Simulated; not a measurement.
## Structures of GeBP2: which is lowest?

Plane-wave DFT with scalar-relativistic PAW potentials, cutoff 420 eV, Γ-centred meshes chosen by cell and gap, Gaussian smearing with energies taken to zero width. Every cell was relaxed (cell and atoms) in a run of its own, within the symmetry of its start. Functional: PBE.

Relaxed structures (starts from databases or built by putting these elements on another compound's sites):
A. P6_3/mmc, 8 atoms in the computed cell, a = 3.455 Å, c = 13.255 Å; sites (symmetry × multiplicity) Ge -6m2 × 2, B -6m2 × 2, P 3m. × 4; start: built
B. P6_3/mmc, 8 atoms in the computed cell, a = 3.193 Å, c = 12.231 Å; sites (symmetry × multiplicity) Ge -6m2 × 2, B -3m. × 2, P 3m. × 4; start: built
C. R-3m, 4 atoms in the computed cell, a = 3.888 Å, c = 18.230 Å; sites (symmetry × multiplicity) Ge -3m × 3, B -3m × 3, P 3m × 6; start: built

**Question.** Rank them by energy. Could pressure change the order?

**Answer.**
| structure | group | E − E(lowest) (meV/atom) | V (Å³/atom) | gap on mesh (eV) |
| --- | --- | --- | --- | --- |
| B | P6_3/mmc | 0.0 | 13.50 | 0.00 |
| C | R-3m | 13.8 | 19.89 | 0.00 |
| A | P6_3/mmc | 58 | 17.13 | 0.00 |

B is lowest, 14 meV/atom under C. The lowest is also the densest of these, so pressure wouldn't bring one of the others in at first order. Other structures may lie lower than all of these, and vibrations aren't counted.

Cost: 3 timed runs behind this (PBE cell relaxation; inputs of 4 to 8 atoms) took 69 s to 3 min of wall time each, on one thread of Arm Neoverse V1. Launch command: `dft run input.yaml --threads 1 --pin off --max-ram 2560MiB --backend cpu --events-out ev --progress --plain --runs-dir out`. The hosts were shared, so the times are rough. The program was a development build.
